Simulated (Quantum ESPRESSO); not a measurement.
# BP (F-43m): modes at Γ and the response to a field, part 3 of 4

Aim: the zone-centre modes of BP (F-43m).

Quantum ESPRESSO 7.5; DFT LDA, scalar-relativistic, plane waves, JTH PAW pseudopotentials.

So far. Step 6 (Modes with the sum rule): The rule moves no optical mode by more than 0.1 cm⁻¹. Step 7 (Modes along a direction of q (1 0 0)): The field moves one mode, from 821 to 828 cm⁻¹; the others stay.

## Step 9: Linear response at Γ, volume × 0.94

It starts from a fresh copy of the ground state of step 8.

The input, ph.in:

```
phonons
 &inputph
    prefix='x',
    outdir='./tmp',
    fildyn='s.dyn',
    tr2_ph=1.0d-18,
    epsil=.true.,
 /
0.000000000000 0.000000000000 0.000000000000
```

The run is started by

```console
> OMP_NUM_THREADS=1 mpirun -n 4 ph.x -nk 4 -in ph.in > ph.out
```

Output:

```text
[banners, grids, parts of the stress and lines that vanish by symmetry left out]
[banner, memory and clock lines left out]
Program PHONON v.7.5

     ./tmp/x.save/

     file B.upf: wavefunction(s)  2S 0S 2P 0P renormalized
     file P.upf: wavefunction(s)  0S 0P renormalized

     IMPORTANT: XC functional enforced from input :
     Exchange-correlation= PW
                           (   1   4   0   0   0   0   0)
     Any further DFT definition will be discarded
     Please, verify this is what you really want

     G-vector sticks info

     negative rho (up, down):  8.319E-04 0.000E+00
     Reading collected, re-writing distributed wavefunctions in ./tmp/

     Number and degeneracy of irreps per q-point
       N         xq(1)         xq(2)         xq(3)   N irreps
       1   0.000000000   0.000000000   0.000000000       2
        3   3

     Calculation of q =    0.0000000   0.0000000   0.0000000

     phonons

     bravais-lattice index     =            2
     lattice parameter (alat)  =       8.3109  a.u.
     unit-cell volume          =     143.5122 (a.u.)^3
     number of atoms/cell      =            2
     number of atomic types    =            2
     kinetic-energy cut-off    =      50.0000  Ry
     charge density cut-off    =     400.0000  Ry
     convergence threshold     =      1.0E-18
     beta                      =       0.7000
     number of iterations used =            4
     Exchange-correlation= PW
                           (   1   4   0   0   0   0   0)

     celldm(1)=    8.31093  celldm(2)=    0.00000  celldm(3)=    0.00000
     celldm(4)=    0.00000  celldm(5)=    0.00000  celldm(6)=    0.00000

     crystal axes: (cart. coord. in units of alat)
               a(1) = ( -0.5000  0.0000  0.5000 )
               a(2) = (  0.0000  0.5000  0.5000 )
               a(3) = ( -0.5000  0.5000  0.0000 )

     reciprocal axes: (cart. coord. in units 2 pi/alat)
               b(1) = ( -1.0000 -1.0000  1.0000 )
               b(2) = (  1.0000  1.0000  1.0000 )
               b(3) = ( -1.0000  1.0000 -1.0000 )

     Atoms inside the unit cell:

     Cartesian axes

     site n.  atom      mass           positions (alat units)
        1  B      10.8100   tau(    1) = (    0.00000    0.00000    0.00000  )
        2  P      30.9738   tau(    2) = (   -0.25000    0.25000    0.25000  )

     Computing dynamical matrix for
                    q = (   0.0000000   0.0000000   0.0000000 )

     25 Sym.Ops. (with q -> -q+G )

     G cutoff =  699.8413  (  19579 G-vectors)     FFT grid: ( 40, 40, 40)
     G cutoff =  349.9206  (   6855 G-vectors)  smooth grid: ( 27, 27, 27)
     number of k points=    72
                       cart. coord. in units 2pi/alat
        k(    1) = (   0.0000000   0.0000000   0.0000000), wk =   0.0011574
        k(    2) = (  -0.0833333   0.0833333  -0.0833333), wk =   0.0092593
        k(    3) = (  -0.1666667   0.1666667  -0.1666667), wk =   0.0092593
        [... further k-points left out ...]

     PseudoPot. # 1 for B  read from file:
     ./pseudo/B.upf
     Pseudo is Projector augmented-wave + core cor, Zval =  3.0
     Shape of augmentation charge: SINC**2
     Using radial grid of  906 points,  4 beta functions with:
                l(1) =   0
                l(2) =   0
                l(3) =   1
                l(4) =   1
     Q(r) pseudized with 0 coefficients

     PseudoPot. # 2 for P  read from file:
     ./pseudo/P.upf
     Pseudo is Projector augmented-wave + core cor, Zval =  5.0
     Shape of augmentation charge: SINC**2
     Using radial grid of  994 points,  4 beta functions with:
                l(1) =   0
                l(2) =   0
                l(3) =   1
                l(4) =   1
     Q(r) pseudized with 0 coefficients

     Mode symmetry, T_d (-43m)  point group:

     Electric field:
     Dielectric constant
     Born effective charges as d Force / d E

     Atomic displacements:
     There are    2 irreducible representations

     Representation     1      3 modes -  To be done

     Representation     2      3 modes -  To be done

     Alpha used in Ewald sum =   2.8000

     negative rho (up, down):  8.319E-04 0.000E+00

     Electric Fields Calculation

      iter #   1   av.it.:   5.6
      thresh= 1.000E-02 alpha_mix =  0.700 |ddv_scf|^2 =  4.183E-08

      iter #   2   av.it.:  10.6
      thresh= 2.045E-05 alpha_mix =  0.700 |ddv_scf|^2 =  7.098E-10

      iter #   3   av.it.:  10.6
      thresh= 2.664E-06 alpha_mix =  0.700 |ddv_scf|^2 =  1.695E-11

      iter #   4   av.it.:  10.7
      thresh= 4.117E-07 alpha_mix =  0.700 |ddv_scf|^2 =  1.138E-13

      iter #   5   av.it.:  10.4
      thresh= 3.373E-08 alpha_mix =  0.700 |ddv_scf|^2 =  3.707E-15

      iter #   6   av.it.:  10.3
      thresh= 6.089E-09 alpha_mix =  0.700 |ddv_scf|^2 =  7.706E-18

      iter #   7   av.it.:  10.4
      thresh= 2.776E-10 alpha_mix =  0.700 |ddv_scf|^2 =  2.292E-19

     End of electric fields calculation

          Dielectric constant in cartesian axis

          (       9.202148493      -0.000000000      -0.000000000 )
          (      -0.000000000       9.202148493       0.000000000 )
          (      -0.000000000       0.000000000       9.202148493 )

          Effective charges (d Force / dE) in cartesian axis without acoustic sum rule applied (asr)

           atom    1  B     Mean Z*:       -0.83628
      Ex  (       -0.83628        0.00000       -0.00000 )
      Ey  (        0.00000       -0.83628        0.00000 )
      Ez  (       -0.00000        0.00000       -0.83628 )
           atom    2  P     Mean Z*:        0.83227
      Ex  (        0.83227       -0.00000        0.00000 )
      Ey  (       -0.00000        0.83227        0.00000 )
      Ez  (        0.00000        0.00000        0.83227 )

          Effective charges Sum: Mean:       -0.00401
             -0.00401        0.00000        0.00000
             -0.00000       -0.00401        0.00000
              0.00000        0.00000       -0.00401

          Effective charges (d Force / dE) in cartesian axis with asr applied:
           atom    1  B     Mean Z*:       -0.83427
      E*x (       -0.83427        0.00000       -0.00000 )
      E*y (        0.00000       -0.83427        0.00000 )
      E*z (       -0.00000        0.00000       -0.83427 )
           atom    2  P     Mean Z*:        0.83427
      E*x (        0.83427       -0.00000        0.00000 )
      E*y (       -0.00000        0.83427       -0.00000 )
      E*z (        0.00000       -0.00000        0.83427 )

     Representation #   1 modes #   1   2   3

     Self-consistent Calculation

      iter #   1   av.it.:   5.5
      thresh= 1.000E-02 alpha_mix =  0.700 |ddv_scf|^2 =  2.478E-08

      iter #   2   av.it.:  10.6
      thresh= 1.574E-05 alpha_mix =  0.700 |ddv_scf|^2 =  4.498E-10

      iter #   3   av.it.:  10.5
      thresh= 2.121E-06 alpha_mix =  0.700 |ddv_scf|^2 =  2.788E-11

      iter #   4   av.it.:  10.6
      thresh= 5.280E-07 alpha_mix =  0.700 |ddv_scf|^2 =  8.795E-14

      iter #   5   av.it.:  10.3
      thresh= 2.966E-08 alpha_mix =  0.700 |ddv_scf|^2 =  3.957E-15

      iter #   6   av.it.:  10.3
      thresh= 6.290E-09 alpha_mix =  0.700 |ddv_scf|^2 =  1.426E-17

      iter #   7   av.it.:  10.6
      thresh= 3.776E-10 alpha_mix =  0.700 |ddv_scf|^2 =  4.447E-19

     End of self-consistent calculation

     Convergence has been achieved

     Representation #   2 modes #   4   5   6

     Self-consistent Calculation

      iter #   1   av.it.:   5.5
      thresh= 1.000E-02 alpha_mix =  0.700 |ddv_scf|^2 =  3.421E-08

      iter #   2   av.it.:  10.9
      thresh= 1.850E-05 alpha_mix =  0.700 |ddv_scf|^2 =  5.938E-11

      iter #   3   av.it.:  10.9
      thresh= 7.706E-07 alpha_mix =  0.700 |ddv_scf|^2 =  1.235E-12

      iter #   4   av.it.:  10.9
      thresh= 1.111E-07 alpha_mix =  0.700 |ddv_scf|^2 =  2.745E-14

      iter #   5   av.it.:  10.9
      thresh= 1.657E-08 alpha_mix =  0.700 |ddv_scf|^2 =  2.360E-16

      iter #   6   av.it.:  11.0
      thresh= 1.536E-09 alpha_mix =  0.700 |ddv_scf|^2 =  2.086E-19

     End of self-consistent calculation

     Convergence has been achieved

     Number of q in the star =    1
     List of q in the star:
          1   0.000000000   0.000000000   0.000000000

          Dielectric constant in cartesian axis

          (       9.202148493      -0.000000000      -0.000000000 )
          (      -0.000000000       9.202148493       0.000000000 )
          (      -0.000000000       0.000000000       9.202148493 )

          Effective charges (d Force / dE) in cartesian axis without acoustic sum rule applied (asr)

           atom    1  B     Mean Z*:       -0.83628
      Ex  (       -0.83628        0.00000       -0.00000 )
      Ey  (        0.00000       -0.83628        0.00000 )
      Ez  (       -0.00000        0.00000       -0.83628 )
           atom    2  P     Mean Z*:        0.83227
      Ex  (        0.83227       -0.00000        0.00000 )
      Ey  (       -0.00000        0.83227        0.00000 )
      Ez  (        0.00000        0.00000        0.83227 )

          Effective charges Sum: Mean:       -0.00401
             -0.00401        0.00000        0.00000
             -0.00000       -0.00401        0.00000
              0.00000        0.00000       -0.00401

          Effective charges (d Force / dE) in cartesian axis with asr applied:
           atom    1  B     Mean Z*:       -0.83427
      E*x (       -0.83427        0.00000       -0.00000 )
      E*y (        0.00000       -0.83427        0.00000 )
      E*z (       -0.00000        0.00000       -0.83427 )
           atom    2  P     Mean Z*:        0.83427
      E*x (        0.83427       -0.00000        0.00000 )
      E*y (       -0.00000        0.83427       -0.00000 )
      E*z (        0.00000       -0.00000        0.83427 )

     Diagonalizing the dynamical matrix

     q = (    0.000000000   0.000000000   0.000000000 )

 **************************************************************************
     freq (    1) =      -0.011307 [THz] =      -0.377164 [cm-1]
     freq (    2) =      -0.011307 [THz] =      -0.377164 [cm-1]
     freq (    3) =      -0.011307 [THz] =      -0.377164 [cm-1]
     freq (    4) =      26.197538 [THz] =     873.855805 [cm-1]
     freq (    5) =      26.197538 [THz] =     873.855805 [cm-1]
     freq (    6) =      26.197538 [THz] =     873.855805 [cm-1]
 **************************************************************************

     Mode symmetry, T_d (-43m)  point group:

     freq (   1-   3) =         -0.4  [cm-1]   --> T_2  G_15 P_4   I+R
     freq (   4-   6) =        873.9  [cm-1]   --> T_2  G_15 P_4   I+R
```

Run time: 18 s. Hardware: 4 MPI ranks of Intel Xeon 6975P-C (Granite Rapids), shared host; 73 s of CPU time.

Read from the output:

* miss of the charge sum rule: 0.004010 e
* largest acoustic frequency at the zone centre before the sum rule: -0.38 cm⁻¹
* highest optical zone-centre mode (no LO-TO term): 873.9 cm⁻¹
* lowest optical zone-centre mode: 873.9 cm⁻¹
* mean high-frequency dielectric constant: 9.202
* largest Born charge in size (third of the trace): 0.8363 e

Born charge (rows field, columns displacement), before the sum rule (e), principal values of the symmetric part by kind of site:

```csv
atom,atoms with these values,low,middle,high,mean
B1,1,-0.8363,-0.8363,-0.8363,-0.8363
P2,1,0.8323,0.8323,0.8323,0.8323
```

In full for B1:

```
-0.8363  0.0000  0.0000
 0.0000 -0.8363  0.0000
 0.0000  0.0000 -0.8363
```

High-frequency dielectric tensor:

```
9.20 0.00 0.00
0.00 9.20 0.00
0.00 0.00 9.20
```

The highest optical mode without the LO-TO term lies at 873.9 cm⁻¹.

## Step 10: Ground state, volume × 0.97

The input, scf.in:

```
 &control
    calculation='scf',
    prefix='x',
    outdir='./tmp',
    pseudo_dir='./pseudo',
    tprnfor=.true.,
    tstress=.true.,
 /
 &system
    ibrav=2,
    celldm(1)=8.39842036,
    nat=2,
    ntyp=2,
    ecutwfc=50.0,
    ecutrho=400.0,
    occupations='fixed',
    nbnd=6,
 /
 &electrons
    conv_thr=1.0d-12,
    mixing_beta=0.7,
    electron_maxstep=100,
 /
ATOMIC_SPECIES
 B      10.8100  B.upf
 P      30.9738  P.upf
ATOMIC_POSITIONS crystal
 B      0.000000000   0.000000000   0.000000000
 P      0.250000000   0.250000000   0.250000000
K_POINTS automatic
 12 12 12 0 0 0
```

The run is started by

```console
> OMP_NUM_THREADS=1 mpirun -n 4 pw.x -nk 4 -in scf.in > scf.out
```

Output:

```text
[banners, grids, parts of the stress and lines that vanish by symmetry left out]
[banner, memory and clock lines left out]
Program PWSCF v.7.5

[...]
kinetic-energy cutoff     =      50.0000  Ry
     charge density cutoff     =     400.0000  Ry
     scf convergence threshold =      1.0E-12
[...]
Exchange-correlation= SLA PW NOGX NOGC
                           (   1   4   0   0   0   0   0)
[...]
24 Sym. Ops. (no inversion) found
[...]
number of k points=    72
[...]
End of self-consistent calculation
[...]
highest occupied, lowest unoccupied level (ev):     9.9002   11.0063
!    total energy              =     -64.30272906 Ry
[...]
convergence has been achieved in  10 iterations
[...]
atom    1 type  1   force =     0.00000000    0.00000000   -0.00000000
     atom    2 type  2   force =     0.00000000    0.00000000    0.00000000
     Total force =     0.000000     Total SCF correction =     0.000000
[...]
total   stress  (Ry/bohr**3)                   (kbar)     P=       56.44
[...]
XML data file, charge density, pseudopotentials, collected wavefunctions
```

The job ended after 2.7 s (4 MPI ranks; 9.8 s of CPU time).

This step gave:

| Item | Value |
| --- | --- |
| volume per atom | 10.97 Å³ |
| pressure | 5.644 GPa |
| gap on the k-mesh | 1.106 eV |

## Step 11: Zone-centre response, volume × 0.97

It starts from a fresh copy of the ground state of step 10.

ph.in is that of step 9.

The run is started by

```console
> OMP_NUM_THREADS=1 mpirun -n 4 ph.x -nk 4 -in ph.in > ph.out
```

Output:

```text
[banners, grids, parts of the stress and lines that vanish by symmetry left out]
[banner, memory and clock lines left out]
Program PHONON v.7.5

[...]
Exchange-correlation= PW
                           (   1   4   0   0   0   0   0)
[...]
kinetic-energy cut-off    =      50.0000  Ry
     charge density cut-off    =     400.0000  Ry
     convergence threshold     =      1.0E-18
[...]
Exchange-correlation= PW
                           (   1   4   0   0   0   0   0)
[...]
q = (   0.0000000   0.0000000   0.0000000 )
     25 Sym.Ops. (with q -> -q+G )
     G cutoff =  714.6534  (  19891 G-vectors)     FFT grid: ( 40, 40, 40)
     G cutoff =  357.3267  (   7119 G-vectors)  smooth grid: ( 27, 27, 27)
     number of k points=    72
[...]
Mode symmetry, T_d (-43m)  point group:
[...]
Dielectric constant
[...]
End of electric fields calculation
          Dielectric constant in cartesian axis
[...]
Ey  (       -0.00000       -0.73272       -0.00000 )
      Ez  (        0.00000       -0.00000       -0.73272 )
           atom    2  P     Mean Z*:        0.72885
      Ex  (        0.72885        0.00000        0.00000 )
      Ey  (        0.00000        0.72885       -0.00000 )
      Ez  (        0.00000        0.00000        0.72885 )
          Effective charges Sum: Mean:       -0.00388
[...]
Effective charges (d Force / dE) in cartesian axis with asr applied:
           atom    1  B     Mean Z*:       -0.73079
[...]
atom    2  P     Mean Z*:        0.73079
[...]
q = (    0.000000000   0.000000000   0.000000000 )
[...]
freq (    1) =      -0.009346 [THz] =      -0.311737 [cm-1]
     freq (    2) =      -0.009346 [THz] =      -0.311737 [cm-1]
     freq (    3) =      -0.009346 [THz] =      -0.311737 [cm-1]
     freq (    4) =      25.389818 [THz] =     846.913165 [cm-1]
     freq (    5) =      25.389818 [THz] =     846.913165 [cm-1]
     freq (    6) =      25.389818 [THz] =     846.913165 [cm-1]
[...]
Mode symmetry, T_d (-43m)  point group:
     freq (   1-   3) =         -0.3  [cm-1]   --> T_2  G_15 P_4   I+R
     freq (   4-   6) =        846.9  [cm-1]   --> T_2  G_15 P_4   I+R
```

Wall time 21 s (4 MPI ranks); 84 s of CPU time.

Read from the output:

* miss of the charge sum rule: 0.003870 e
* largest acoustic frequency at the zone centre before the sum rule: -0.31 cm⁻¹
* highest optical zone-centre mode (no LO-TO term): 846.9 cm⁻¹
* lowest optical zone-centre mode: 846.9 cm⁻¹
* mean high-frequency dielectric constant: 9.206
* largest Born charge in size (third of the trace): 0.7327 e

Born charge (rows field, columns displacement), before the sum rule (e), principal values of the symmetric part by kind of site:

| atom | atoms with these values | low | middle | high | mean |
| --- | --- | --- | --- | --- | --- |
| B1 | 1 | -0.7327 | -0.7327 | -0.7327 | -0.7327 |
| P2 | 1 | 0.7288 | 0.7288 | 0.7288 | 0.7288 |

In full for B1:

```
-0.7327  0.0000  0.0000
 0.0000 -0.7327  0.0000
 0.0000  0.0000 -0.7327
```

The highest optical mode without the LO-TO term lies at 846.9 cm⁻¹, -27.0 from the run before.

## Step 12: Self-consistent run for the response, volume × 1.03

scf.in, as its differences from that of step 10:

```diff
@@ -10,3 +10,3 @@
     ibrav=2,
-    celldm(1)=8.39842036,
+    celldm(1)=8.56813115,
     nat=2,
```

The run is started by

```console
> OMP_NUM_THREADS=1 mpirun -n 4 pw.x -nk 4 -in scf.in > scf.out
```

Output:

```text
[banners, grids, parts of the stress and lines that vanish by symmetry left out]
[banner, memory and clock lines left out]
Program PWSCF v.7.5

[...]
kinetic-energy cutoff     =      50.0000  Ry
     charge density cutoff     =     400.0000  Ry
     scf convergence threshold =      1.0E-12
[...]
Exchange-correlation= SLA PW NOGX NOGC
                           (   1   4   0   0   0   0   0)
[...]
24 Sym. Ops. (no inversion) found
[...]
number of k points=    72
[...]
End of self-consistent calculation
[...]
highest occupied, lowest unoccupied level (ev):     9.0689   10.2506
!    total energy              =     -64.30282249 Ry
[...]
convergence has been achieved in  10 iterations
[...]
atom    1 type  1   force =     0.00000000    0.00000000    0.00000000
     atom    2 type  2   force =     0.00000000    0.00000000    0.00000000
     Total force =     0.000000     Total SCF correction =     0.000000
[...]
total   stress  (Ry/bohr**3)                   (kbar)     P=      -49.53
[...]
XML data file, charge density, pseudopotentials, collected wavefunctions
```

The job ended after 3.2 s (4 MPI ranks).

Numbers from this step:

```
volume per atom   : 11.65 Å³
pressure          : -4.953 GPa
gap on the k-mesh : 1.182 eV
```

## Step 13: Linear response at Γ, volume × 1.03

It starts from a fresh copy of the ground state of step 12.

ph.in is that of step 11.

The run is started by

```console
> OMP_NUM_THREADS=1 mpirun -n 4 ph.x -nk 4 -in ph.in > ph.out
```

Output:

```text
[banners, grids, parts of the stress and lines that vanish by symmetry left out]
[banner, memory and clock lines left out]
Program PHONON v.7.5

[...]
Exchange-correlation= PW
                           (   1   4   0   0   0   0   0)
[...]
kinetic-energy cut-off    =      50.0000  Ry
     charge density cut-off    =     400.0000  Ry
     convergence threshold     =      1.0E-18
[...]
Exchange-correlation= PW
                           (   1   4   0   0   0   0   0)
[...]
q = (   0.0000000   0.0000000   0.0000000 )
     25 Sym.Ops. (with q -> -q+G )
     G cutoff =  743.8279  (  21187 G-vectors)     FFT grid: ( 40, 40, 40)
     G cutoff =  371.9140  (   7583 G-vectors)  smooth grid: ( 27, 27, 27)
     number of k points=    72
[...]
Mode symmetry, T_d (-43m)  point group:
[...]
Dielectric constant
[...]
End of electric fields calculation
          Dielectric constant in cartesian axis
[...]
Ey  (       -0.00000       -0.53763       -0.00000 )
      Ez  (        0.00000       -0.00000       -0.53763 )
           atom    2  P     Mean Z*:        0.53395
      Ex  (        0.53395       -0.00000        0.00000 )
      Ey  (       -0.00000        0.53395        0.00000 )
      Ez  (        0.00000        0.00000        0.53395 )
          Effective charges Sum: Mean:       -0.00369
[...]
Effective charges (d Force / dE) in cartesian axis with asr applied:
           atom    1  B     Mean Z*:       -0.53579
[...]
atom    2  P     Mean Z*:        0.53579
[...]
q = (    0.000000000   0.000000000   0.000000000 )
[...]
freq (    1) =      -0.011268 [THz] =      -0.375864 [cm-1]
     freq (    2) =      -0.011268 [THz] =      -0.375864 [cm-1]
     freq (    3) =      -0.011268 [THz] =      -0.375864 [cm-1]
     freq (    4) =      23.896865 [THz] =     797.113618 [cm-1]
     freq (    5) =      23.896865 [THz] =     797.113618 [cm-1]
     freq (    6) =      23.896865 [THz] =     797.113618 [cm-1]
[...]
Mode symmetry, T_d (-43m)  point group:
     freq (   1-   3) =         -0.4  [cm-1]   --> T_2  G_15 P_4   I+R
     freq (   4-   6) =        797.1  [cm-1]   --> T_2  G_15 P_4   I+R
```

Elapsed: 21 s, on 4 MPI ranks.

Read from the output:

| Item | Value |
| --- | --- |
| miss of the charge sum rule | 0.003680 e |
| largest acoustic frequency at the zone centre before the sum rule | -0.38 cm⁻¹ |
| highest optical zone-centre mode (no LO-TO term) | 797.1 cm⁻¹ |
| lowest optical zone-centre mode | 797.1 cm⁻¹ |
| mean high-frequency dielectric constant | 9.229 |
| largest Born charge in size (third of the trace) | 0.5376 e |

Born charge (rows field, columns displacement), before the sum rule (e), principal values of the symmetric part by kind of site:

```
atom  atoms with these values      low   middle     high     mean
  B1                        1  -0.5376  -0.5376  -0.5376  -0.5376
  P2                        1   0.5340   0.5340   0.5340   0.5340
```

In full for B1:

```
-0.5376  0.0000  0.0000
 0.0000 -0.5376  0.0000
 0.0000  0.0000 -0.5376
```

The highest optical mode without the LO-TO term lies at 797.1 cm⁻¹, -49.8 from the run before.

[end of part 3 of 4]

[Host names and launcher messages were left out of these logs when they were recorded.]

[Logs are printed without paths, hosts, clocks, repeated set-up lines and the standing remarks that a program may print on its own settings, such as how far it seeks lower states.]

[Hosts, paths, dates, database ids (printed as entryN), source tags and the programs' standing remarks are cut or masked in the printed files.]
